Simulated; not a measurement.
The system is TiAs.

```
CELL_PARAMETERS angstrom
3.19461 0.00000 0.00000
0.00000 3.19461 0.00000
0.00000 0.00000 3.19461
ATOMIC_POSITIONS crystal
Ti 0.50000 0.50000 0.50000
As 0.00000 0.00000 0.00000
```

The cell was built by a generator and needn't be a form met in nature.

* Program: an electronic-structure code
* Task: relaxation of cell and atoms
* Functional: PBEsol0
* Potentials or basis: built-in PAW
* Cutoff: 420 eV (not typed: the program's choice for these potentials)
* k mesh: 4 × 4 × 4
* Occupations: fermi-dirac, width 0.05 eV
* Spin: no spin polarisation

At the start: volume 16.30 Å³/atom.

Where does the relaxation end?

It ends after 5 steps and the volume is 15.47 Å³/atom (-5.1 %); space group Pm-3m (No. 221, to 0.05 Å).

Step by step:
| step | energy change (eV) | largest force (eV/Å) | volume (Å³) |
| --- | --- | --- | --- |
| 1 | 0.0000 | 0.0000 | 32.60 |
| 2 | -0.0050 | 0.0000 | 29.50 |
| 3 | -0.0381 | 0.0000 | 31.06 |
| 4 | -0.0384 | 0.0000 | 30.94 |
| 5 | -0.0379 | 0.0000 | 30.94 |

Final structure:
```
Ti As
1.0
     3.13941    0.00000    0.00000
     0.00000    3.13941    0.00000
     0.00000    0.00000    3.13941
Ti As
1 1
Cartesian
  1.5697 1.5697 1.5697
  0.0000 0.0000 0.0000
```

Caveat: the k mesh is coarse (spacing up to 0.49 Å⁻¹), so the values aren't converged, least of all with exact exchange; the plane-wave basis is chosen anew once the cell has moved, so the energies of steps on either side of that aren't comparable; the PAW data sets come from PBE, with cores solved anew for the run's functional, which leaves a small shift of forces and pressure.

Run time: a run of the PBEsol0 cell relaxation behind this (2 atoms in its input) took 54 s of wall time on 2 threads of Intel Xeon Platinum 8259CL (Skylake/Cascade Lake), with a peak memory of 0.76 GiB. The command was `dft run input.yaml --threads 2 --pin off --max-ram 5632MiB --backend cpu --events-out ev --progress --plain --runs-dir out`. The host was shared, and the program was a development build.
